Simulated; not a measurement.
Level of theory: DFT PBE, scalar-relativistic, plane waves, PAW. All cells share a 420 eV cutoff and Γ-centred k meshes spaced at most about 0.3 Å⁻¹ (2π included). No spin polarisation.

All energies are static (0 K, no zero-point motion).

Question: Order these relaxed structures of Pd3PtS8 by energy, lowest first, with the energy over the lowest of them.
A. Space group P-3m1 (No. 164), trigonal, a = 7.123 Å, c = 6.413 Å. Around Pd lie 6 S at 2.40 Å; around Pt lie 6 S at 2.40 Å; S on a site of symmetry m is surrounded by 1 Pt at 2.40 Å and 2 Pd at 2.40 Å; S on a site of symmetry 3m is surrounded by 3 Pd at 2.40 Å.
B. Space group P-1 (No. 2), triclinic, a = 5.486 Å, b = 5.577 Å, c = 9.040 Å, α = 90.4°, β = 90.4°, γ = 90.0°. Around Pd on its first site lie 4 S at 2.33–2.35 Å; Pd on its second site has 4 S at 2.33–2.34 Å; Pt has 4 S at 2.32 Å; S on its first site is surrounded by 1 S at 2.11 Å and 2 Pd at 2.33–2.34 Å; 4 more sites not described.

Answer: B (0 meV/atom), A (68 meV/atom). Counting S atoms around Pd and Pt (those within 1.25 times the shortest such distance or 1.15 times the sum of covalent radii, 1.27 where that leaves under three): B has Pd 4, Pt 4; A has Pd 6, Pt 6. B holds S–S pairs (shortest 2.11 Å); in A the shortest S–S distance is 3.21 Å. Both come from invented guesses. Shaken at random and relaxed again, B came back.

Weakly bound directions are ill-defined at this level, which has no dispersion term (P-1, P-3m1), and this can change margins and order among such cells. These runs have no spin–orbit coupling, which can matter for Pt. Cells without such a test can be saddle points. Some candidate types were left out of the draw beforehand, so a known form may be missing.
